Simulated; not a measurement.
**A trial form of MgS**

The calculation used an electronic-structure code, DFT PBE+D3(BJ), scalar-relativistic, plane waves, PAW. Cutoff 420 eV, Gaussian smearing, Γ-centred meshes. Cell and atoms relax first on a coarse mesh and then on a converged one. In between, the cell is made exact in the group found at 0.06 Å. The steps can't lower the symmetry of their start. No spin polarisation.

A trial structure of MgS was built thus: sheets of the CuS type stacked in turn (P6_3mc, No. 186) (elements of the layers in order: MgS (CuS type), MgS (CuS type)). A sheet's type names the database crystal that the layer was cut from.

```cif
data_structure
_symmetry_space_group_name_H-M 'P 1'
_symmetry_Int_Tables_number 1
_cell_length_a 4.0896
_cell_length_b 4.0896
_cell_length_c 12.6105
_cell_angle_alpha 90.000
_cell_angle_beta 90.000
_cell_angle_gamma 120.000
_cell_volume 182.65
loop_
_atom_site_label
_atom_site_type_symbol
_atom_site_fract_x
_atom_site_fract_y
_atom_site_fract_z
_atom_site_occupancy
Mg1 Mg 0.66667 0.33333 0.06593 1
Mg2 Mg 0.00000 0.00000 0.19855 1
Mg3 Mg 0.00000 0.00000 0.69855 1
Mg4 Mg 0.33333 0.66667 0.56593 1
S1 S 0.66667 0.33333 0.26448 1
S2 S 0.00000 0.00000 0.00000 1
S3 S 0.00000 0.00000 0.50000 1
S4 S 0.33333 0.66667 0.76448 1
```

Energies over the elements count from the elements' standard structures at the same level, with no fitted energy shifts.

**Question.** What does it relax into?

**Answer.** The symmetry stays P6_3mc (No. 186). The volume per atom shrinks by 2.5 %, from 22.8 to 22.3 Å³. The shortest distance goes from 2.50 Å (Mg–S) to 2.43 Å (Mg–S). The energy falls by about 0.23 eV/atom (the start's value is from the coarse mesh). Conventional cell: a = 3.991 Å, c = 12.912 Å. Mg on its first site is surrounded by 4 S at 2.44 Å; Mg on its second site is surrounded by 4 S at 2.43–2.44 Å; S on its first site has 4 Mg at 2.43–2.44 Å; S on its second site is surrounded by 4 Mg at 2.44 Å.

```
CELL_PARAMETERS angstrom
3.99126 0.00000 0.00000
-1.99563 3.45653 0.00000
0.00000 0.00000 12.91185
ATOMIC_POSITIONS crystal
Mg 0.66667 0.33333 0.03825
Mg 0.00000 0.00000 0.28733
Mg 0.00000 0.00000 0.78733
Mg 0.33333 0.66667 0.53825
S 0.66667 0.33333 0.22688
S 0.00000 0.00000 0.97650
S 0.00000 0.00000 0.47650
S 0.33333 0.66667 0.72688
```

**Question.** How does it come out in energy, and is it a metal?

**Answer.**

| Property | Result |
| --- | --- |
| Energy over the elements | −1.460 eV/atom |
| Gap on the 6×6×2 mesh of the 8-atom cell | 3.56 eV |

It lies below the elements, which doesn't yet make it stable against other compounds or structures.

The last run used Gaussian smearing of 0.02 eV. Kohn–Sham gaps at this level usually fall short of measured ones. A later test with randomly moved atoms came back to the same energy, though modes that don't fit the test's cell weren't probed. In all, the 3 runs took 4.5 min on 1 thread of Intel(R) Xeon(R) Processor @ 2.50GHz (Skylake/Cascade Lake) (shared host).
